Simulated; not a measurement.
Input

```yaml
crystal:
  lattice:
    - [4.3130262185, 0.0, 0.0]
    - [-2.1565131092, 3.7351902724, 0.0]
    - [0.0, 0.0, 2.5699078477]
  atoms:
    - { symbol: Pt, position: [1.0, 0.0, 1.0] }
    - { symbol: Pt, position: [0.3333333333, 0.6666666667, 0.5] }
    - { symbol: Pt, position: [0.6666666667, 0.3333333333, 0.5] }
hamiltonian:
  xc: r2scan
  pseudopotentials:
    kind: paw
    paw:
      Pt: "pseudopotentials/Pt.paw"
basis:
  ecutwfc: 500
  fft_grid_basis: typed
kpoints:
  mp_grid: { grid: [9, 9, 13], shift: [0, 0, 0] }
magnetization:
  spin_polarized: false
scf:
  occupations: { method: fermi_dirac, width: 0.1 }
  lower_state_search: "off"
output:
  stress: true
  write_density: true
  write_potential: true
  elf: true
  volumetric_format: npy
```

Terminal output

```
Engine: dft, x86_64-unknown-linux-gnu
Pseudopotentials: kind: paw
Pseudopotential: Pt, paw, valence charge 18, recommended cutoff 500 eV (meta_gga) 
Functional definition: r2SCAN
  parameter k0 = 0.174
  parameter k1 = 0.065
  parameter a1 = 4.9479
  exchange = r2scan_x(k0 = k0, k1 = k1, a1 = a1)
  correlation = r2scan_c
Crystal: 3 atoms, lattice volume = 41.401 Å³
Basis set: ecut = 500 eV, 1047 PW (Γ), exchange–correlation on 128×128×80 points (64 copies of the dense FFT grid, shifted against one another)
Bands: 33, of which v1, the nominal top of the filled ones, is band 27 counted from 1 (26 counted from 0)
Symmetry: 24 space group operations
Space group: P6/mmm (ITA 191), of the structure as read, at distance tolerance 3.5e-5 Å
k-points: 84 of 1053
Non-local potential: Pt, projectors of the file, l = 0: 3, l = 1: 2, l = 2: 2, l = 3: 1
PAW form: soft (Blöchl's): semilocal exchange-correlation on the pseudo side does not see the compensation charge
PAW frozen core: Pt, regenerated for the run's functional (the file was generated under x = pbe(κ = 0.804, μ = 0.2195149727645171), c = pbe(β = 0.06672455060314922))
PAW one-centre angular grid: Pt, 590 points (default); XC on 160 Gauss nodes
Initial density: superposition of atomic densities (neutral atoms: chi_scale 0, normalization atom), corrected by the library's trained network
Initial wavefunctions: pseudopotential atomic-orbital guess
Functional: x = r2scan, c = r2scan; τ floored in thin density (d = 2e-4 eV/Å³)
SCF iter   1: F=-37609.238326 eV  HF=-37609.264437 eV  |F-HF|=2.61e-2  |Δ(HF+E_count)|=         —  Δρ=1.66e-2  dr2=9.31e-2  dr2_τ=6.38e-2  ethr=1.77e-3  ⟨swp⟩=5.5  Hψ=10978  notcnv=0  defer=10
SCF iter   2: F=-37609.279347 eV  HF=-37609.284441 eV  |F-HF|=5.09e-3  |Δ(HF+E_count)|=   2.00e-2  Δρ=8.44e-3  dr2=1.89e-2  dr2_τ=3.43e-3  ethr=1.72e-4  ⟨swp⟩=2.3  Hψ=5162  notcnv=0  defer=41
SCF iter   3: F=-37609.153059 eV  HF=-37609.303534 eV  |F-HF|=1.50e-1  |Δ(HF+E_count)|=   1.91e-2  Δρ=1.43e-2  dr2=1.62e-1  dr2_τ=1.40e-2  ethr=3.50e-5  ⟨swp⟩=2.0  Hψ=5222  notcnv=0  defer=41  recentre
SCF iter   4: F=-37609.283788 eV  HF=-37609.284977 eV  |F-HF|=1.19e-3  |Δ(HF+E_count)|=   1.86e-2  Δρ=2.29e-3  dr2=2.28e-3  dr2_τ=2.65e-4  ethr=3.50e-5  ⟨swp⟩=2.0  Hψ=4502  notcnv=0  defer=41
SCF iter   5: F=-37609.285327 eV  HF=-37609.285291 eV  |F-HF|=3.54e-5  |Δ(HF+E_count)|=   3.14e-4  Δρ=4.34e-4  dr2=2.43e-5  dr2_τ=7.51e-6  ethr=4.23e-6  ⟨swp⟩=1.0  Hψ=3448  notcnv=0  defer=43
SCF iter   6: F=-37609.285337 eV  HF=-37609.285337 eV  |F-HF|=6.29e-7  |Δ(HF+E_count)|=   4.55e-5  Δρ=1.02e-4  dr2=1.22e-6  dr2_τ=3.29e-7  ethr=4.49e-8  ⟨swp⟩=2.0  Hψ=4747  notcnv=0  defer=44
SCF iter   7: F=-37609.285338 eV  HF=-37609.285338 eV  |F-HF|=1.96e-7  |Δ(HF+E_count)|=   1.17e-6  Δρ=2.96e-5  dr2=3.14e-7  dr2_τ=1.59e-7  ethr=2.25e-9  ⟨swp⟩=2.0  Hψ=4357  notcnv=0  defer=44
SCF iter   8: F=-37609.285338 eV  HF=-37609.285338 eV  |F-HF|=4.84e-9  |Δ(HF+E_count)|=   1.17e-7  Δρ=9.23e-6  dr2=2.44e-8  dr2_τ=8.38e-9  ethr=1.85e-10  ⟨swp⟩=10.2  Hψ=17035  notcnv=0
SCF 1 converged in 8 iterations: F = -37609.285338 eV  dr2 = 2.44e-8
SCF converged after 8 iterations
Free energy (F): -37609.285338 eV
Harris-Foulkes:  -37609.285338 eV  (|F-HF|=4.84e-9)
Internal energy: -37609.142084 eV  (E = F + TS)
E sigma→0 (E₀):  -37609.213711 eV
Entropy (-TS):   -0.143254 eV (-47.751 meV/atom)
Fermi energy:    25.930827 eV
--- Per-component energies (eV) ---
  E_band       = -310.586974
  E_kinetic    = 1930.500257
  E_local      = -4072.541034  (includes V_loc(G=0)·N_el)
  E_nonlocal   = 607.397848
  E_hartree    = 1538.407806
  E_xc         = -756.447789
  E_vxc        = -1021.365042  (∫ρ·V_xc dr)
  E_paw        = -28441.822879  (= ΣΔE_a)
  E_vpaw       = -896.428100  (= ΣTr[D̂ρ^β])
  E_aug_tail   = 0.000478  (compensation charges beyond the density's cutoff)
  E_vtau       = 65.031849  (kinetic-family band-sum trace: ∫τ·v_τ [+ j·A + Jᵃ·Aᵃ] dr)
  E_ewald      = -8413.942288
  E_core_change = -0.694483  (= ΣΔE_core)
  E_smearing   = -0.143254  (= −TS)
  E_closure    = -0.000000  (closes the sum)
  Σ components = -37609.285338   (vs F -37609.285338, Δ=0.00e0)
--- Stress (GPa, compression-positive) ---
       45.642796      -0.000000       0.000000
       -0.000000      45.642796       0.000000
        0.000000       0.000000      46.586614
  P = ⅓ Tr σ = 45.9574 GPa (459.574 kbar)
--- Band table (eV; the first three rows and the last of 84) ---
  k-point 0: bands = ["-74.9891", "-74.9029", "-74.6188", "-28.9431", "-28.9431", "-28.5095", "-28.5095", "-28.3251", "-28.1942", "-28.1323", "-28.1323", "-28.0643", "14.5102", "17.9223", "19.9319", "20.7718", "20.7718", "20.7871", "20.7911", "20.7911", "22.1259", "22.1259", "23.3387", "23.3387", "23.5355", "23.5355", "26.3486", "26.3486", "32.0197", "33.1316", "34.4161", "34.4161", "34.5054"]
  k-point 1: bands = ["-74.9869", "-74.9008", "-74.6167", "-28.9394", "-28.9394", "-28.5017", "-28.5017", "-28.3597", "-28.2281", "-28.1337", "-28.1337", "-28.1010", "14.7070", "18.1503", "20.2384", "20.6214", "20.6214", "20.6623", "20.6623", "21.0037", "21.9861", "21.9861", "23.4811", "23.4811", "23.5526", "23.5526", "26.2227", "26.2227", "31.9847", "33.1797", "34.6524", "34.6524", "34.6583"]
  k-point 2: bands = ["-74.9808", "-74.8951", "-74.6111", "-28.9289", "-28.9289", "-28.4792", "-28.4792", "-28.4551", "-28.3214", "-28.2019", "-28.1383", "-28.1383", "15.2647", "18.7846", "20.1628", "20.1628", "20.3159", "20.3159", "21.1336", "21.6607", "21.8524", "21.8524", "23.3025", "23.3025", "23.9568", "23.9568", "25.9585", "25.9585", "31.8876", "33.3197", "35.0094", "35.0094", "35.2812"]
  k-point 83: bands = ["-74.9094", "-74.9094", "-74.5835", "-29.0132", "-28.8522", "-28.8522", "-28.6106", "-28.6106", "-28.6016", "-28.2728", "-28.1732", "-28.1732", "17.6878", "19.2150", "19.2150", "19.5648", "20.0769", "20.0769", "21.1336", "21.1336", "22.6600", "22.6600", "23.1376", "25.8022", "26.2049", "26.8390", "26.8390", "27.2722", "30.5167", "30.5167", "33.4362", "33.7798", "33.7798"]
```

Command:

```sh
dft run input.yaml --threads 1 --pin off --max-ram 3584MiB --backend cpu --events-out ev --progress --plain --runs-dir out
```

On 1 thread of Intel(R) Xeon(R) Platinum 8259CL CPU @ 2.50GHz (Skylake/Cascade Lake) (shared host) this took about 25 s of wall time and 24 s of CPU time.
